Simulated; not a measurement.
# Al/MgO/Ti: conductance against the thickness of the layer, part 2 of 7

Aim: the conductance of Al/MgO/Ti junctions as the barrier thickens. The lower electrode is Al fcc(111), the upper one Ti hcp(0001); the barrier is MgO rock salt(111) (Mg and O faces). In the first transport cell, after relaxation, the nearest pair of electrode and barrier is Al–Mg at 2.94 Å, at a slant, at the lower face and Ti–O at 2.19 Å, at a slant, at the upper one. All share a net of side 2.857 Å, which strains the lower electrode by +0.0 %, the upper one by -2.5 % and the barrier by -4.9 %, against typed lattice constants near PBE's. The first steps treat the bulk electrodes alone.

PBE DFT, plane waves, PAW files (the session's first sound run).

So far: Starting point; The strained electrode, 3 atoms, electrode Al fcc(111); The strained electrode, 2 atoms, electrode Ti hcp(0001).

### 4. Relaxing the interfaces

System of this step: Al/MgO/Ti. The cell holds 14 atoms: 4 Al, 3 Mg, 3 O and 4 Ti. Cell: a = 2.857 Å, b = 2.857 Å, c = 40.156 Å, α = 90.0°, β = 90.0°, γ = 120.0°. Vacuum lies along c.

The starting distances are typed guesses, too rough for a quantity that is exponential in distance. A short slab in vacuum serves: only the barrier and the layers next to it are taken over, and later cells can add or drop layers in the barrier's middle. The dipole correction removes the field that unlike faces would set up across the vacuum.

The input, input.yaml:

```yaml
crystal:
  lattice:
    - [2.857, 0.0, 0.0]
    - [-1.4285, 2.4742345786, 0.0]
    - [0.0, 0.0, 40.1564743207]
  atoms:
    - { symbol: Al, position: [0.0, 0.0, 0.199220677] }
    - { symbol: Al, position: [0.33333333, 0.66666667, 0.2573017256] }
    - { symbol: Al, position: [0.66666667, 0.33333333, 0.3153827742] }
    - { symbol: Al, position: [0.0, 0.0, 0.3734638228] }
    - { symbol: Mg, position: [0.33333333, 0.66666667, 0.425747887] }
    - { symbol: O, position: [0.66666667, 0.33333333, 0.4573547975] }
    - { symbol: Mg, position: [0.0, 0.0, 0.488961708] }
    - { symbol: O, position: [0.33333333, 0.66666667, 0.5205686186] }
    - { symbol: Mg, position: [0.66666667, 0.33333333, 0.5521755291] }
    - { symbol: O, position: [0.0, 0.0, 0.5837824397] }
    - { symbol: Ti, position: [0.33333333, 0.66666667, 0.6240544978] }
    - { symbol: Ti, position: [0.0, 0.0, 0.6829627729] }
    - { symbol: Ti, position: [0.33333333, 0.66666667, 0.7418710479] }
    - { symbol: Ti, position: [0.0, 0.0, 0.800779323] }
kpoints:
  mp_grid: { grid: [12, 12, 1] }
scf:
  occupations: { method: fermi_dirac, width: 0.1 }
  max_iter: 150
hamiltonian:
  xc: pbe
efield:
  axis: 3
  dipole_correction: true
relax:
  f_tol: 0.04
  max_steps: 60
output:
  forces: true
```

On the command line:

```console
$ dft run input.yaml --threads 4 --pin off --max-ram 12288MiB --backend cpu --events-out ev --progress --plain --runs-dir out
```

Numbers of over 12 decimals in the logs are rounded to 6 here.

The log of the run:

```text
[...]
Crystal: 14 atoms, lattice volume = 283.862 Å³
Basis set: ecut = 420 eV, 5559 PW (Γ), exchange–correlation on 40×40×540 points (8 copies of the dense FFT grid, shifted against one another)
Bands: 68, of which v1, the nominal top of the filled ones, is band 54 counted from 1 (53 counted from 0)
Symmetry: 6 space group operations
[...]
k-points: 19 of 144 (time reversal used)
[...]
SCF iter   1: F=—  HF=-19628.494922 eV  |F-HF|=—  |Δ(HF+E_count)|=         —  Δρ=9.85e-3  dr2=2.72e1  ethr=1.77e-3  p=-0.025 e·Å  D=-1.61e-2 V/Å  ΔV_dip=0.65 eV  dr2_dipole=3.15e1  V_vac-E_F(+/−)=4.46/3.80 eV  ⟨swp⟩=8.9  Hψ=6036  notcnv=0  defer=1
efield: sawtooth ramp at fractional position 0.9500 (placed from the atoms, in the widest stretch of the axis that holds none; the zero of the levels goes with the place), width 0.1000; the density the first Hamiltonian is built on has a dipole p = -0.025 e·Å; the dipole correction subtracts the counter field D = -1.61e-2 V/Å, which shifts the + side's vacuum level by +0.65 eV against the − side's; the planar-averaged density in the ramp window peaks in size at 2.1e-4 e/Å³
[...]
SCF iter   2: F=—  HF=-19628.361230 eV  |F-HF|=—  |Δ(HF+E_count)|=   1.34e-1  Δρ=2.50e-3  dr2=1.89e-1  ethr=1.77e-3  p=-0.013 e·Å  D=-8.26e-3 V/Å  ΔV_dip=0.33 eV  dr2_dipole=1.57e-1  V_vac-E_F(+/−)=4.47/4.14 eV  ⟨swp⟩=1.6  Hψ=1517  notcnv=0
[...]
SCF iter   6: F=-19628.357942 eV  HF=-19628.357956 eV  |F-HF|=1.39e-5  |Δ(HF+E_count)|=   7.15e-6  Δρ=4.50e-5  dr2=1.61e-5  ethr=3.70e-8  p=-0.013 e·Å  D=-8.50e-3 V/Å  ΔV_dip=0.34 eV  dr2_dipole=3.69e-6  V_vac-E_F(+/−)=4.50/4.16 eV  ⟨swp⟩=3.9  Hψ=5314  notcnv=0
WARN: efield: at this solve's end the planar-averaged density reaches 2.28e-5 e/Å³ inside the ramp window [0.9251, 0.0749] (bound 1e-5 e/Å³); by the running means of the window's planes the mean density over a ramp is at most 2.17e-5 e/Å³, which is held to the bound (the quickstart, § The vacuum guard, A window that rings); the window's nearer edge stands 4.99 Å from this solve's nearest atom along the axis. Its work [...]
SCF 1 converged in 6 iterations: F = -19628.357942 eV  dr2 = 1.61e-5
[...]
relax step   1: F+E_penalty+E_count = -19628.35794178 eV  Δ(F+E_penalty+E_count) = +0.000e0 eV  max|allowed force component| = 1.768e0 eV/Å  Δτ_max = 0.0000 Å  (6 SCF iters, dr2 threshold 4.00e-5 eV, accepted)
[...]
SCF iter   1: F=—  HF=-19629.219513 eV  |F-HF|=—  |Δ(HF+E_count)|=         —  Δρ=1.84e-2  dr2=6.56e0  ethr=3.10e-3  p=-0.013 e·Å  D=-8.50e-3 V/Å  ΔV_dip=0.34 eV  dr2_dipole=2.38e-3  V_vac-E_F(+/−)=4.45/4.11 eV  ⟨swp⟩=5.7  Hψ=3861  notcnv=0
efield: sawtooth ramp at fractional position 0.9500 (handed on by an earlier solve), width 0.1000; the density the first Hamiltonian is built on has a dipole p = -0.013 e·Å; the dipole correction subtracts the counter field D = -8.50e-3 V/Å, which shifts the + side's vacuum level by +0.34 eV against the − side's; the planar-averaged density in the ramp window peaks in size at 1.8e-5 e/Å³
[...]
SCF iter   2: F=—  HF=-19628.922453 eV  |F-HF|=—  |Δ(HF+E_count)|=   2.97e-1  Δρ=9.50e-3  dr2=9.35e-1  ethr=3.10e-3  p=-0.002 e·Å  D=-1.20e-3 V/Å  ΔV_dip=0.05 eV  dr2_dipole=2.44e-1  V_vac-E_F(+/−)=4.22/4.17 eV  ⟨swp⟩=3.0  Hψ=2261  notcnv=0
[...]
SCF iter   7: F=-19628.828003 eV  HF=-19628.828014 eV  |F-HF|=1.09e-5  |Δ(HF+E_count)|=   1.70e-5  Δρ=6.79e-5  dr2=2.81e-5  ethr=9.26e-8  p=-0.014 e·Å  D=-8.76e-3 V/Å  ΔV_dip=0.35 eV  dr2_dipole=4.69e-9  V_vac-E_F(+/−)=4.48/4.13 eV  ⟨swp⟩=3.0  Hψ=4893  notcnv=0
[...]
SCF 2 converged in 7 iterations: F = -19628.828003 eV  dr2 = 2.81e-5
[...]
relax step   2: F+E_penalty+E_count = -19628.82800331 eV  Δ(F+E_penalty+E_count) = -4.701e-1 eV  max|allowed force component| = 3.007e-1 eV/Å  Δτ_max = 0.1949 Å  (7 SCF iters, dr2 threshold 1.00e-4 eV, accepted)
[...]
SCF iter   7: F=-19628.839478 eV  HF=-19628.839478 eV  |F-HF|=2.21e-8  |Δ(HF+E_count)|=   8.45e-7  Δρ=9.65e-6  dr2=3.52e-7  ethr=5.23e-9  p=-0.016 e·Å  D=-9.94e-3 V/Å  ΔV_dip=0.40 eV  dr2_dipole=4.50e-8  V_vac-E_F(+/−)=4.51/4.11 eV  ⟨swp⟩=4.9  Hψ=4278  notcnv=0
[...]
SCF 3 converged in 7 iterations: F = -19628.839478 eV  dr2 = 3.52e-7
relax step   3: F+E_penalty+E_count = -19628.83947811 eV  Δ(F+E_penalty+E_count) = -1.147e-2 eV  max|allowed force component| = 1.137e-1 eV/Å  Δτ_max = 0.0609 Å  (7 SCF iters, dr2 threshold 5.65e-6 eV, accepted)
[...]
relax step   4: F+E_penalty+E_count = -19628.84113643 eV  Δ(F+E_penalty+E_count) = -1.658e-3 eV  max|allowed force component| = 4.642e-2 eV/Å  Δτ_max = 0.0248 Å  (8 SCF iters, accepted)
SCF iter   1: F=—  HF=-19628.841470 eV  |F-HF|=—  |Δ(HF+E_count)|=         —  Δρ=6.07e-4  dr2=1.45e-2  ethr=2.99e-4  p=-0.016 e·Å  D=-1.00e-2 V/Å  ΔV_dip=0.40 eV  dr2_dipole=6.78e-5  V_vac-E_F(+/−)=4.51/4.11 eV  ⟨swp⟩=1.9  Hψ=1712  notcnv=0
[...]
SCF iter   7: F=-19628.841304 eV  HF=-19628.841304 eV  |F-HF|=3.39e-9  |Δ(HF+E_count)|=   3.04e-8  Δρ=2.08e-6  dr2=3.60e-8  ethr=9.26e-11  p=-0.016 e·Å  D=-9.98e-3 V/Å  ΔV_dip=0.40 eV  dr2_dipole=1.60e-9  V_vac-E_F(+/−)=4.51/4.11 eV  ⟨swp⟩=5.1  Hψ=4399  notcnv=0
[...]
SCF 5 converged in 7 iterations: F = -19628.841304 eV  dr2 = 3.60e-8
relax step   5: F+E_penalty+E_count = -19628.84130398 eV  Δ(F+E_penalty+E_count) = -1.675e-4 eV  max|allowed force component| = 2.244e-2 eV/Å  Δτ_max = 0.0080 Å  (7 SCF iters, accepted)
SCF converged after 7 iterations
Free energy (F): -19628.841304 eV
[...]
Internal energy: -19628.563848 eV  (E = F + TS)
E sigma→0 (E₀):  -19628.702576 eV
Entropy (-TS):   -0.277456 eV (-19.818 meV/atom)
Fermi energy:    6.088653 eV
Dipole field:    D = -0.009934 V/Å  (p = -0.015584 e·Å, saw-weighted, corrected)
Work function:   Φ+ = 4.5109 eV   Φ− = 4.1122 eV
Levels:          The Fermi level and band energies are counted from a zero that moves with the ramp; work functions are not
Vacuum region:   at the solve's end the planar-averaged density reaches 1.53e-5 e/Å³ inside the ramp window [0.9251, 0.0749] (bound 1e-5 e/Å³); by the running means of the window's planes the mean density over a ramp is at most 1.48e-5 e/Å³, which is held to the bound (the quickstart, § The vacuum guard, A window that rings)
[...]
--- Forces (eV/Å), atoms counted from 1 ---
  atom   1  Al     0.00000000    -0.00000000     0.00085482
  atom   2  Al     0.00000000    -0.00000000     0.00021734
  atom   3  Al    -0.00000000     0.00000000     0.00007122
  atom   4  Al     0.00000000     0.00000000     0.00195529
  atom   5  Mg     0.00000000    -0.00000000    -0.02244132
  atom   6  O      0.00000000     0.00000000     0.01128831
  atom   7  Mg     0.00000000     0.00000000     0.00910440
  atom   8  O      0.00000000     0.00000000     0.00424107
  atom   9  Mg    -0.00000000    -0.00000000    -0.00991335
  atom  10  O      0.00000000     0.00000000     0.00877315
  atom  11  Ti     0.00000000     0.00000000    -0.00282896
  atom  12  Ti     0.00000000    -0.00000000    -0.00174595
  atom  13  Ti     0.00000000     0.00000000    -0.00310155
  atom  14  Ti     0.00000000    -0.00000000     0.00347725
  max |Σ_I F_I| component: 4.83e-5 eV/Å
--- Relaxed structure (5 steps of the walk, 5 accepted, 0 SCFs on fresh bases) ---
  F+E_penalty+E_count = -19628.84130398 eV   max|allowed force component| = 2.244e-2 eV/Å
  atoms:
    - { symbol: Al, position: [7.26959722825954e-18, -2.341278703616604e-17, 0.195134] }
    - { symbol: Al, position: [0.333333, 0.666667, 0.253950] }
    - { symbol: Al, position: [0.666667, 0.333333, 0.311639] }
    - { symbol: Al, position: [8.24354895537334e-18, -2.3134515114133912e-17, 0.369841] }
    - { symbol: Mg, position: [0.333333, 0.666667, 0.430562] }
    - { symbol: O, position: [0.666667, 0.333333, 0.462447] }
    - { symbol: Mg, position: [2.515420260541267e-17, -1.8302899785549332e-17, 0.493383] }
    - { symbol: O, position: [0.333333, 0.666667, 0.524553] }
    - { symbol: Mg, position: [0.666667, 0.333333, 0.555603] }
    - { symbol: O, position: [2.097024687235549e-17, -1.9498315709281173e-17, 0.586213] }
    - { symbol: Ti, position: [0.333333, 0.666667, 0.621925] }
    - { symbol: Ti, position: [9.526172667611423e-18, -2.2768051196350976e-17, 0.679950] }
    - { symbol: Ti, position: [0.333333, 0.666667, 0.741420] }
    - { symbol: Ti, position: [7.931789913547165e-18, -2.322358912608361e-17, 0.797008] }
```

It took 30 s on 4 threads of Arm Neoverse V2, shared host; peak memory 0.9 GiB; 1.9 min of CPU time.

This run has no spin polarisation, although Ti can carry a moment.

The steps of the relaxation:

```
step  energy less that of the first step (eV)  largest force component (eV/Å)
   1                                   0.0000                          1.7679
   2                                  -0.4701                          0.3007
   3                                  -0.4815                          0.1137
   4                                  -0.4832                          0.0464
   5                                  -0.4834                          0.0224
```

Forces are held to the 6 operations that the run works with; a distortion that breaks them can't arise in this run.

The atoms that moved most (Å):

```
atom     dx     dy      dz  length
  O6  0.000  0.000   0.204   0.204
 Mg5  0.000  0.000   0.193   0.193
 Mg7  0.000  0.000   0.178   0.178
 Al1  0.000  0.000  -0.164   0.164
  O8  0.000  0.000   0.160   0.160
Ti14  0.000  0.000  -0.151   0.151
 Al3  0.000  0.000  -0.150   0.150
 Al4  0.000  0.000  -0.145   0.145
```

The relaxed structure:

```cif
data_structure
_symmetry_space_group_name_H-M 'P 1'
_symmetry_Int_Tables_number 1
_cell_length_a 2.8570
_cell_length_b 2.8570
_cell_length_c 40.1565
_cell_angle_alpha 90.000
_cell_angle_beta 90.000
_cell_angle_gamma 120.000
_cell_volume 283.86
loop_
_atom_site_label
_atom_site_type_symbol
_atom_site_fract_x
_atom_site_fract_y
_atom_site_fract_z
_atom_site_occupancy
Al1 Al 0.00000 0.00000 0.19513 1
Al2 Al 0.33333 0.66667 0.25395 1
Al3 Al 0.66667 0.33333 0.31164 1
Al4 Al 0.00000 0.00000 0.36984 1
Mg5 Mg 0.33333 0.66667 0.43056 1
O6 O 0.66667 0.33333 0.46245 1
Mg7 Mg 0.00000 0.00000 0.49338 1
O8 O 0.33333 0.66667 0.52455 1
Mg9 Mg 0.66667 0.33333 0.55560 1
O10 O 0.00000 0.00000 0.58621 1
Ti11 Ti 0.33333 0.66667 0.62193 1
Ti12 Ti 0.00000 0.00000 0.67995 1
Ti13 Ti 0.33333 0.66667 0.74142 1
Ti14 Ti 0.00000 0.00000 0.79701 1
```

Numbers from this step:

* free energy: -19628.8413 eV
* Fermi energy: 6.089 eV

The largest force component on a free atom ends at 0.022 eV/Å. At one or more of this run's solves the program warned of density in the dipole ramp over its bound, where dipole, forces and levels can be off.

[end of part 2 of 7]

[Logs are printed without paths, hosts, clocks, repeated set-up lines and the standing remarks that a program may print on its own settings, such as how far it seeks lower states.]

[Hosts, paths, dates, database ids (printed as entryN), source tags and the programs' standing remarks are cut or masked in the printed files.]
